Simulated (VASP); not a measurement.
## 2H-MoTe2 monolayer and its bilayer

Aim: relax 2H-MoTe2 monolayer, place its levels against the vacuum, then find how two sheets stack and bind.

Calculated with VASP 6.6.1; r2SCAN with rVV10, no spin polarisation; plane waves and PAW (Mo, Te).

Report form: the programs' logs are mostly left out.

### 1. The structure

The cell holds 3 atoms: 1 Mo and 2 Te. Cell: a = 3.550 Å, b = 3.550 Å, c = 22.000 Å, α = 90.0°, β = 90.0°, γ = 120.0°. Vacuum lies along c.

Coordinates:

```cif
data_structure
_symmetry_space_group_name_H-M 'P 1'
_symmetry_Int_Tables_number 1
_cell_length_a 3.5500
_cell_length_b 3.5500
_cell_length_c 22.0000
_cell_angle_alpha 90.000
_cell_angle_beta 90.000
_cell_angle_gamma 120.000
_cell_volume 240.11
loop_
_atom_site_label
_atom_site_type_symbol
_atom_site_fract_x
_atom_site_fract_y
_atom_site_fract_z
_atom_site_occupancy
Mo1 Mo 0.33333 0.66667 0.50000 1
Te2 Te 0.66667 0.33333 0.41795 1
Te3 Te 0.66667 0.33333 0.58205 1
```

### 2. Relaxing the monolayer

The sheet's cell relaxes in its plane with the atoms, while the vacuum is kept.

File INCAR:

```
SYSTEM = Te2Mo
PREC = Normal
ENCUT = 350
EDIFF = 1E-06
NELM = 120
ISMEAR = 0
SIGMA = 0.03
LREAL = .FALSE.
ALGO = Normal
METAGGA = R2SCAN
LUSE_VDW = .TRUE.
IVDW_NL = 2
BPARAM = 11.95
CPARAM = 0.0093
LASPH = .TRUE.
NBANDS = 15
LORBIT = 11
LWAVE = .FALSE.
LCHARG = .FALSE.
KPAR = 4
IBRION = 2
NSW = 50
ISIF = 3
EDIFFG = -0.015
POTIM = 0.4
IDIPOL = 3
LDIPOL = .TRUE.
DIPOL = 0.5 0.5 0.5
LATTICE_CONSTRAINTS = .TRUE. .TRUE. .FALSE.
```

File POSCAR:

```
Te2Mo
1.0
    3.5500000000      0.0000000000      0.0000000000
   -1.7750000000      3.0743901834      0.0000000000
    0.0000000000      0.0000000000     22.0000000000
Mo Te
1 2
Direct
    0.3333333333      0.6666666667      0.5000000000
    0.6666666667      0.3333333333      0.4179545455
    0.6666666667      0.3333333333      0.5820454545
```

File KPOINTS:

```
Automatic mesh
0
Gamma
12 12 1
0 0 0
```

PAW data sets: Mo and Te (PBE family, release 64).

Started as:

```bash
> mpirun -np 4 vasp_std
```

It took 4.4 min on 4 MPI ranks of AMD EPYC 7R43, shared host; peak memory 1.1 GiB; 18 min of CPU time.

This run has no spin polarisation, although Mo can carry a moment. The gap is read on the k-mesh alone, so it is an upper bound where the band edges lie off the mesh. The PAW data sets were made with PBE, which is usual practice but a small mismatch for other functionals. The data set Mo keeps the semicore shell frozen, which is cheaper and a little less accurate. The run keeps the 12 symmetry operations of its start, so it cannot find a distortion of lower symmetry.

The steps of the relaxation:

| step | energy less that of the first step (eV) | largest force (eV/Å) | pressure (GPa) | volume (Å³) |
| --- | --- | --- | --- | --- |
| 1 | 0.0000 | 0.2064 | -0.41 | 240.11 |
| 2 | -0.0029 | 0.0317 | 0.15 | 236.96 |
| 3 | -0.0036 | 0.0399 | -0.01 | 237.89 |
| 4 | -0.0036 | 0.0464 | -0.03 | 237.96 |
| 5 | -0.0037 | 0.0294 | -0.03 | 238.20 |
| 6 | -0.0038 | 0.0078 | -0.03 | 238.53 |

| cell as run | before | after | change |
| --- | --- | --- | --- |
| a (Å) | 3.550 | 3.538 | -0.3 % |
| b (Å) | 3.550 | 3.538 | -0.3 % |

The relaxed structure:

```xyz
3
Lattice="3.5383 0.0000 0.0000 -1.7691 3.0642 0.0000 0.0000 0.0000 22.0000" Properties=species:S:1:pos:R:3
Mo    0.0000    2.0428   11.0000
Te    1.7691    1.0214    9.2046
Te    1.7691    1.0214   12.7954
```

This step gave:

```
electronic steps               : 47
electrons                      : 18
free energy (TOTEN)            : -77.1303 eV
Fermi energy                   : -1.196 eV
metallic                       : no
dipole moment                  : 0, 0, 0 e·Å
gap on the k-mesh              : 1.172 eV
least direct gap on the k-mesh : 1.172 eV
```

The run ended after 6 ionic steps, 0.004 eV below its first step, once forces and stress met EDIFFG = -0.015.

### 3. A second relaxation

The plane waves were chosen for the start cell, so the relaxation is repeated from its end.

Edit INCAR of step 2 so:

```diff
@@ -21,3 +21,3 @@
 IBRION = 2
-NSW = 50
+NSW = 30
 ISIF = 3
```

File POSCAR:

```
Te2Mo
1.0
    3.5382697303      0.0000000000      0.0000000000
   -1.7691348651      3.0642314718      0.0000000000
    0.0000000000      0.0000000000     22.0000000000
Mo Te
1 2
Direct
    0.3333333333      0.6666666667      0.5000000000
    0.6666666667      0.3333333333      0.4183914073
    0.6666666667      0.3333333333      0.5816085927
```

KPOINTS is that of step 2.

Started as:

```bash
> mpirun -np 4 vasp_std
```

Run time: 1.7 min. Hardware: 4 MPI ranks; peak memory 1.1 GiB; 6.6 min of CPU time.

Little changed from the start: no atom moved by 0.005 Å and no cell edge by 0.1 %.

This step gave:

| Item | Value |
| --- | --- |
| electronic steps | 22 |
| free energy (TOTEN) | -77.1300 eV |
| Fermi energy | -1.198 eV |

The start already met the threshold, so nothing moved.

### 4. Potential and states of the slab

A static run writes the electrostatic potential without exchange and correlation (LVHAR), which is flat in the vacuum and gives the level to count from. The dipole correction cancels the field that unlike faces would set up across the vacuum.

File INCAR:

```
SYSTEM = Te2Mo
PREC = Normal
ENCUT = 350
EDIFF = 1E-06
NELM = 120
ISMEAR = 0
SIGMA = 0.03
LREAL = .FALSE.
ALGO = Normal
METAGGA = R2SCAN
LUSE_VDW = .TRUE.
IVDW_NL = 2
BPARAM = 11.95
CPARAM = 0.0093
LASPH = .TRUE.
NBANDS = 15
LORBIT = 11
LWAVE = .FALSE.
LCHARG = .TRUE.
IDIPOL = 3
LDIPOL = .TRUE.
DIPOL = 0.5 0.5 0.5
LVHAR = .TRUE.
LVACPOTAV = .TRUE.
NEDOS = 1500
LELF = .TRUE.
```

POSCAR is that of step 3.

KPOINTS is that of step 3.

File KPOINTS_OPT:

```
Line mode
14
Line-mode
Reciprocal
  0.00000000   0.00000000   0.00000000 GAMMA
  0.50000000   0.00000000   0.00000000 M

  0.50000000   0.00000000   0.00000000 M
  0.33333333   0.33333333   0.00000000 K

  0.33333333   0.33333333   0.00000000 K
  0.00000000   0.00000000   0.00000000 GAMMA
```

Started as:

```bash
> mpirun -np 4 vasp_std
```

The job ended after 84 s (4 MPI ranks; peak memory 0.63 GiB; 5.5 min of CPU time).

Numbers from this step:

```yaml
fermi_energy: -1.259 eV
least_gap_on_mesh_and_path: 1.172 eV
least_direct_gap_on_mesh_and_path: 1.172 eV
vacuum_levels: 3.695, 3.695 eV
ionisation_potentials_of_the_upper_and_lower_face: 5.079, 5.079 eV
electron_affinities_of_the_upper_and_lower_face: 3.907, 3.907 eV
```

Electronic bands along the path, in eV, zero at the valence-band top; v1 is the highest filled band, c1 the lowest empty one:

| point | v4 | v3 | v2 | v1 | c1 | c2 | c3 | c4 |
| --- | --- | --- | --- | --- | --- | --- | --- | --- |
| Γ | -1.81 | -0.98 | -0.98 | -0.48 | 3.27 | 3.27 | 3.57 | 3.57 |
| 0.54 of the way | -1.92 | -1.32 | -1.07 | -0.88 | 1.62 | 2.18 | 2.52 | 3.75 |
| M | -2.48 | -1.75 | -0.79 | -0.40 | 1.49 | 1.87 | 3.58 | 3.88 |
| 0.46 of the way | -2.83 | -2.09 | -1.73 | -0.23 | 1.49 | 2.09 | 2.71 | 3.91 |
| K | -3.14 | -3.13 | -1.86 | 0.00 | 1.17 | 2.04 | 2.68 | 4.35 |
| 0.46 of the way | -2.76 | -1.74 | -0.99 | -0.59 | 1.39 | 1.90 | 2.20 | 3.68 |
| Γ | -1.81 | -0.98 | -0.98 | -0.48 | 3.27 | 3.27 | 3.57 | 3.57 |

Of the projections kept (Mo, Te), the largest for each band there; the rest of the weight can lie on other orbitals:

| point | v4 | v3 | v2 | v1 | c1 | c2 | c3 | c4 |
| --- | --- | --- | --- | --- | --- | --- | --- | --- |
| Γ | Mo 0.79 | Mo 0.78 | Mo 0.78 | Mo 0.87 | Te 0.72 | Te 0.72 | Te 0.68 | Te 0.68 |
| M | Mo 0.65 | Te 0.59 | Mo 0.76 | Te 0.73 | Mo 0.94 | Mo 0.94 | Mo 0.61 | Mo 0.55 |
| K | Te 0.83 | Te 0.61 | Te 0.52 | Mo 0.89 | Mo 0.94 | Mo 0.78 | Mo 0.85 | Mo 0.67 |
| Γ | Mo 0.79 | Mo 0.78 | Mo 0.78 | Mo 0.87 | Te 0.72 | Te 0.72 | Te 0.68 | Te 0.68 |

Zero at the Fermi level. Table of planar average of the electrostatic potential by height:

| height (Å) | planar average of the electrostatic potential (eV) |
| --- | --- |
| 0 | 4.95 |
| 1 | 4.95 |
| 2 | 4.95 |
| 3 | 4.95 |
| 4 | 4.95 |
| 5 | 4.95 |
| 6 | 4.95 |
| 7 | 4.82 |
| 8 | 2.66 |
| 9 | -16.8 |
| 10 | -5.70 |
| 11 | -6.05 |
| 12 | -5.70 |
| 13 | -16.8 |
| 14 | 2.66 |
| 15 | 4.82 |
| 16 | 4.95 |
| 17 | 4.95 |
| 18 | 4.95 |
| 19 | 4.95 |
| 20 | 4.95 |
| 21 | 4.95 |

Density of states in the PAW spheres, an atom over height of the layer and energy from the Fermi level.

Values in states/eV, 22 rows by 3 columns, each cell a mean:
```
0.00 0.00 0.00
0.00 0.05 0.00
0.18 1.09 0.18
0.40 1.94 0.40
0.41 0.89 0.41
0.60 1.53 0.60
0.55 1.21 0.55
0.31 0.75 0.31
0.40 1.11 0.40
0.46 0.77 0.46
0.57 0.84 0.57
0.35 0.48 0.35
0.19 0.26 0.19
0.51 0.76 0.51
0.37 0.50 0.37
0.16 0.21 0.16
0.07 0.08 0.07
0.00 0.00 0.00
0.00 0.00 0.00
0.00 0.00 0.00
0.00 0.00 0.00
0.00 0.00 0.00
```
Columns: height of the layer (Å) from 9.2 to 12.8; rows upwards: energy from the Fermi level (eV) from -7.9 to 0.5.

Valence density in the ca plane at fractional y = 0.333, with atoms of Te within 0.2 Å of it. It is the smooth field of the valence electrons, not physical close to the nuclei.

Ten even steps from '0' (-0.32 e/Å³) to '9' (0.53 e/Å³), each cell a mean:
```
33333333333333345689998766689998654333333333
33333333333333346897699766799679964433333333
33333333333333446981069765796017964433333333
33333333333333446994279766797338964433333333
33333333333333345799999766789999754333333333
33333333333333344578887666678887544333333333
33333333333333334455666667666655443333333333
33333333333333334445555677655554443333333333
33333333333333334456776666667765543333333333
```
Columns run along c (16.0 Å, from fractional 0.10 to 0.82 of the cell), rows up along a (3.5 Å). Atoms in or near the plane, at fractional coordinates: Te at (0.42, 0.67), Te at (0.58, 0.67).

ELF in the ca plane at fractional y = 0.333, with atoms of Te within 0.2 Å of it. It is the smooth field of the valence electrons, not physical close to the nuclei.

Ten even steps from '0' (0.00) to '9' (0.94), each cell a mean:
```
00000000000002578998887522478889987521000000
00000000000025799998777632577789999752100000
00000000001126899997567532576569999863110000
00000000001125799997677532577679999863100000
00000000000123689998888532578889998643100000
00000000000001246788776322367788765210010000
00000000000000001234443111124443211000000000
00000000000000000112332111113322100000000000
00000000000000124566664211246666542100000000
```
Columns run along c (16.0 Å, from fractional 0.10 to 0.82 of the cell), rows up along a (3.5 Å). Atoms in or near the plane, at fractional coordinates: Te at (0.42, 0.67), Te at (0.58, 0.67).

The map of layer states is cut here 0.5 eV above the Fermi level, so it leaves out the states above that.

The vacuum level lies 5.08 eV above the highest filled level at the upper face; both faces agree, as the slab has next to no dipole.

The program found no field-free point at its default tolerance, but its printed level agrees with the flat part of the planar average.

### 5. The slab in a field, field -0.1

A field across the slab, with the atoms held, gives the electronic response: the dipole changes linearly with the field, and the energy has a linear term from the slab's own dipole and a quadratic one from its polarisability.

Edit INCAR of step 4 so:

```diff
@@ -18,3 +18,4 @@
 LWAVE = .FALSE.
-LCHARG = .TRUE.
+LCHARG = .FALSE.
+KPAR = 4
 IDIPOL = 3
@@ -22,5 +23,2 @@
 DIPOL = 0.5 0.5 0.5
-LVHAR = .TRUE.
-LVACPOTAV = .TRUE.
-NEDOS = 1500
-LELF = .TRUE.
+EFIELD = -0.1
```

POSCAR is that of step 4.

KPOINTS is that of step 4.

Started as:

```bash
> mpirun -np 4 vasp_std
```

The job ended after 98 s (4 MPI ranks; peak memory 1.1 GiB; 6.4 min of CPU time).

This step gave:

* free energy (TOTEN): -77.1318 eV
* Fermi energy: -1.204 eV
* dipole moment: 0, 0, -0.03731 e·Å

VASP counts the dipole in electrons times Å, so a positive number points the physical dipole along −c. A positive EFIELD is likewise a physical field along −c.

Energy at zero smearing: -77.13184 eV.

### 6. The slab in a field, field 0.1

Edit INCAR of step 5 so:

```diff
@@ -23,2 +23,2 @@
 DIPOL = 0.5 0.5 0.5
-EFIELD = -0.1
+EFIELD = 0.1
```

POSCAR is that of step 5.

KPOINTS is that of step 5.

Started as:

```bash
> mpirun -np 4 vasp_std
```

It took 98 s on 4 MPI ranks; peak memory 1.1 GiB; 6.4 min of CPU time.

Numbers from this step:

```yaml
fermi_energy: -1.203 eV
dipole_moment: 0, 0, 0.03731 e·Å
```

Energy at zero smearing: -77.13184 eV.

### 7. With spin-orbit coupling

This step: r2SCAN with rVV10, spin-orbit coupling, no spin polarisation; plane waves and PAW (Mo, Te) (VASP 6.6.1).

For heavy elements spin-orbit coupling shifts the highest filled levels.

Edit INCAR of step 6 so:

```diff
@@ -15,4 +15,8 @@
 LASPH = .TRUE.
-NBANDS = 15
-LORBIT = 11
+LNONCOLLINEAR = .TRUE.
+MAGMOM = 0 0 0 0 0 0 0 0 0
+NBANDS = 30
+GGA_COMPAT = .FALSE.
+LSORBIT = .TRUE.
+LMAXMIX = 4
 LWAVE = .FALSE.
@@ -23,2 +27 @@
 DIPOL = 0.5 0.5 0.5
-EFIELD = 0.1
```

POSCAR is that of step 6.

KPOINTS is that of step 6.

KPOINTS_OPT is that of step 4.

Started as:

```bash
> mpirun -np 4 vasp_ncl
```

It took 41 min on 4 MPI ranks.

The run was stopped at its time limit, and its numbers are not used.

### 8. A rigid stacking

This step: r2SCAN with rVV10, no spin polarisation; plane waves and PAW (Mo, Te) (VASP 6.6.1).

System of this step: bilayer of 2H-MoTe2 monolayer. The cell holds 6 atoms: 2 Mo and 4 Te. Its edges and angles: a = 3.538 Å, b = 3.538 Å, c = 27.282 Å, α = 90.0°, β = 90.0°, γ = 120.0°. upper sheet same orientation, shifted by (0.00, 0.00). Vacuum lies along c.

Two rigid sheets are set at a typed distance in several high-symmetry stackings, to find where to start. The upper sheet is shifted or turned in the plane and never flipped over.

File INCAR:

```
SYSTEM = Te2Mo
PREC = Normal
ENCUT = 350
EDIFF = 1E-05
NELM = 120
ISMEAR = 0
SIGMA = 0.03
LREAL = .FALSE.
ALGO = Normal
METAGGA = R2SCAN
LUSE_VDW = .TRUE.
IVDW_NL = 2
BPARAM = 11.95
CPARAM = 0.0093
LASPH = .TRUE.
NBANDS = 24
LORBIT = 11
LWAVE = .FALSE.
LCHARG = .FALSE.
KPAR = 4
IDIPOL = 3
LDIPOL = .TRUE.
DIPOL = 0.5 0.5 0.5
```

File POSCAR:

```
Te2Mo
1.0
    3.5382697303      0.0000000000      0.0000000000
   -1.7691348651      3.0642314718      0.0000000000
    0.0000000000      0.0000000000     27.2815561576
Mo Te
2 4
Direct
    0.3333333300      0.6666666700      0.3773754300
    0.3333333300      0.6666666700      0.6226245700
    0.6666666700      0.3333333300      0.3115658000
    0.6666666700      0.3333333300      0.4431850600
    0.6666666700      0.3333333300      0.5568149400
    0.6666666700      0.3333333300      0.6884342000
```

KPOINTS is that of step 7.

Started as:

```bash
> mpirun -np 4 vasp_std
```

Elapsed: 2.9 min, on 4 MPI ranks; peak memory 1.3 GiB; 12 min of CPU time.

This step gave:

```
electrons                      : 36
free energy (TOTEN)            : -153.7236 eV
Fermi energy                   : 1.713 eV
dipole moment                  : 0, 0, 0 e·Å
gap on the k-mesh              : 0.3914 eV
least direct gap on the k-mesh : 1.032 eV
```

Force by atom:

| atom | x (eV/Å) | y (eV/Å) | z (eV/Å) | size |
| --- | --- | --- | --- | --- |
| Mo1 | 0.00 | 0.00 | -0.31 | 0.31 |
| Mo2 | 0.00 | 0.00 | 0.31 | 0.31 |
| Te3 | 0.00 | 0.00 | 0.00 | 0.00 |
| Te4 | 0.00 | 0.00 | -1.67 | 1.67 |
| Te5 | 0.00 | 0.00 | 1.67 | 1.67 |
| Te6 | 0.00 | 0.00 | 0.00 | 0.00 |

Energy at zero smearing: -153.72362 eV.

### 9. A rigid stacking

INCAR is that of step 8.

File POSCAR:

```
Te2Mo
1.0
    3.5382697303      0.0000000000      0.0000000000
   -1.7691348651      3.0642314718      0.0000000000
    0.0000000000      0.0000000000     27.2815561576
Mo Te
2 4
Direct
    0.3333333300      0.6666666700      0.3773754300
    0.6666666700      0.3333333300      0.6226245700
    0.6666666700      0.3333333300      0.3115658000
    0.6666666700      0.3333333300      0.4431850600
    0.0000000000      1.0000000000      0.5568149400
    0.0000000000      1.0000000000      0.6884342000
```

KPOINTS is that of step 8.

Started as:

```bash
> mpirun -np 4 vasp_std
```

It took 2.4 min on 4 MPI ranks; peak memory 1.3 GiB; 9.3 min of CPU time.

Energy at zero smearing: -154.42543 eV.

### 10. A rigid stacking

INCAR is that of step 9.

Edit POSCAR of step 9 so:

```diff
@@ -12,3 +12,3 @@
     0.6666666700      0.3333333300      0.4431850600
-    0.0000000000      1.0000000000      0.5568149400
-    0.0000000000      1.0000000000      0.6884342000
+    0.3333333300      0.6666666700      0.5568149400
+    0.3333333300      0.6666666700      0.6884342000
```

KPOINTS is that of step 9.

Started as:

```bash
> mpirun -np 4 vasp_std
```

Wall time 2.1 min (4 MPI ranks); peak memory 1.3 GiB.

Energy at zero smearing: -154.44024 eV.

### 11. A rigid stacking

INCAR is that of step 10.

File POSCAR:

```
Te2Mo
1.0
    3.5382697303      0.0000000000      0.0000000000
   -1.7691348651      3.0642314718      0.0000000000
    0.0000000000      0.0000000000     27.2815561576
Mo Te
2 4
Direct
    0.3333333300      0.6666666700      0.3773754300
    0.0000000000      1.0000000000      0.6226245700
    0.6666666700      0.3333333300      0.3115658000
    0.6666666700      0.3333333300      0.4431850600
    0.6666666700      0.3333333300      0.5568149400
    0.6666666700      0.3333333300      0.6884342000
```

KPOINTS is that of step 10.

Started as:

```bash
> mpirun -np 4 vasp_std
```

It took 2.1 min on 4 MPI ranks; peak memory 1.3 GiB.

Energy at zero smearing: -153.78696 eV.

### 12. A rigid stacking

INCAR is that of step 11.

File POSCAR:

```
Te2Mo
1.0
    3.5382697303      0.0000000000      0.0000000000
   -1.7691348651      3.0642314718      0.0000000000
    0.0000000000      0.0000000000     27.2815561576
Mo Te
2 4
Direct
    0.3333333300      0.6666666700      0.3773754300
    0.3333333300      0.6666666700      0.6226245700
    0.6666666700      0.3333333300      0.3115658000
    0.6666666700      0.3333333300      0.4431850600
    1.0000000000      0.0000000000      0.5568149400
    1.0000000000      0.0000000000      0.6884342000
```

KPOINTS is that of step 11.

Started as:

```bash
> mpirun -np 4 vasp_std
```

Elapsed: 2 min, on 4 MPI ranks; peak memory 1.3 GiB.

Energy at zero smearing: -154.37139 eV.

### 13. Relaxing the bilayer

The lowest stacking relaxes at the monolayer's lattice.

Edit INCAR of step 12 so:

```diff
@@ -3,3 +3,3 @@
 ENCUT = 350
-EDIFF = 1E-05
+EDIFF = 1E-07
 NELM = 120
@@ -20,2 +20,8 @@
 KPAR = 4
+IBRION = 2
+NSW = 70
+ISIF = 2
+EDIFFG = -0.004
+POTIM = 0.8
+MAXMIX = 40
 IDIPOL = 3
```

File POSCAR:

```
Te2Mo
1.0
    3.5382697303      0.0000000000      0.0000000000
   -1.7691348651      3.0642314718      0.0000000000
    0.0000000000      0.0000000000     27.2815561576
Mo Te
2 4
Direct
    0.3333333300      0.6666666700      0.3773754300
    0.6666666700      0.3333333300      0.6226245700
    0.6666666700      0.3333333300      0.3115658000
    0.6666666700      0.3333333300      0.4431850600
    0.3333333300      0.6666666700      0.5568149400
    0.3333333300      0.6666666700      0.6884342000
```

KPOINTS is that of step 12.

Started as:

```bash
> mpirun -np 4 vasp_std
```

Wall time 39 min (4 MPI ranks); peak memory 1.6 GiB; 2.6 h of CPU time.

The steps of the relaxation (22 of 33):

| step | energy less that of the first step (eV) | largest force (eV/Å) |
| --- | --- | --- |
| 1 | 0.0000 | 0.2429 |
| 3 | -0.0077 | 0.1732 |
| 4 | -0.0141 | 0.1904 |
| 6 | -0.0329 | 0.5837 |
| 7 | -0.0344 | 0.4559 |
| 9 | -0.0409 | 0.3678 |
| 10 | -0.0483 | 0.2365 |
| 12 | -0.0547 | 0.0889 |
| 13 | -0.0551 | 0.0765 |
| 15 | -0.0562 | 0.0576 |
| 16 | -0.0563 | 0.0301 |
| 18 | -0.0564 | 0.0231 |
| 19 | -0.0564 | 0.0142 |
| 21 | -0.0564 | 0.0065 |
| 22 | -0.0564 | 0.0081 |
| 24 | -0.0564 | 0.0080 |
| 25 | -0.0564 | 0.0084 |
| 27 | -0.0565 | 0.0118 |
| 28 | -0.0565 | 0.0260 |
| 30 | -0.0565 | 0.0195 |
| 31 | -0.0565 | 0.0163 |
| 33 | -0.0565 | 0.0025 |

The atoms that moved most (Å):

| atom | dx | dy | dz | length |
| --- | --- | --- | --- | --- |
| Mo1 | 0.000 | 0.000 | -0.219 | 0.219 |
| Mo2 | 0.000 | 0.000 | 0.219 | 0.219 |
| Te6 | 0.000 | 0.000 | 0.218 | 0.218 |
| Te3 | 0.000 | 0.000 | -0.218 | 0.218 |
| Te4 | 0.000 | 0.000 | -0.218 | 0.218 |
| Te5 | 0.000 | 0.000 | 0.218 | 0.218 |

Final coordinates:

```xyz
6
Lattice="3.5383 0.0000 0.0000 -1.7691 3.0642 0.0000 0.0000 0.0000 27.2816" Properties=species:S:1:pos:R:3
Mo    0.0000    2.0428   10.0763
Mo    1.7691    1.0214   17.2053
Te    1.7691    1.0214    8.2820
Te    1.7691    1.0214   11.8732
Te    0.0000    2.0428   15.4083
Te    0.0000    2.0428   18.9995
```

This step gave:

```yaml
electronic_steps: 336
free_energy_toten: -154.4968 eV
fermi_energy: 1.040 eV
dipole_moment: 0, 0, 0 e·Å
gap_on_the_k_mesh: 1.135 eV
least_direct_gap_on_the_k_mesh: 1.135 eV
```

The run ended after 33 ionic steps, 0.057 eV below its first step, once the forces on the free atoms met EDIFFG = -0.004.

[end of part 1 of 2]

[Lines on the potential files, build, host, timing and source positions are cut from VASP's logs without a mark.]

[Logs are printed without paths, hosts, clocks, repeated set-up lines and the standing remarks that a program may print on its own settings, such as how far it seeks lower states.]

[Hosts, paths, dates, database ids (printed as entryN), source tags and the programs' standing remarks are cut or masked in the printed files.]

[Runs that stopped without an error message from VASP are left out.]

[In band tables of VASP the shares of atoms and orbitals are scaled to a sum of 1 inside the atoms' spheres.]
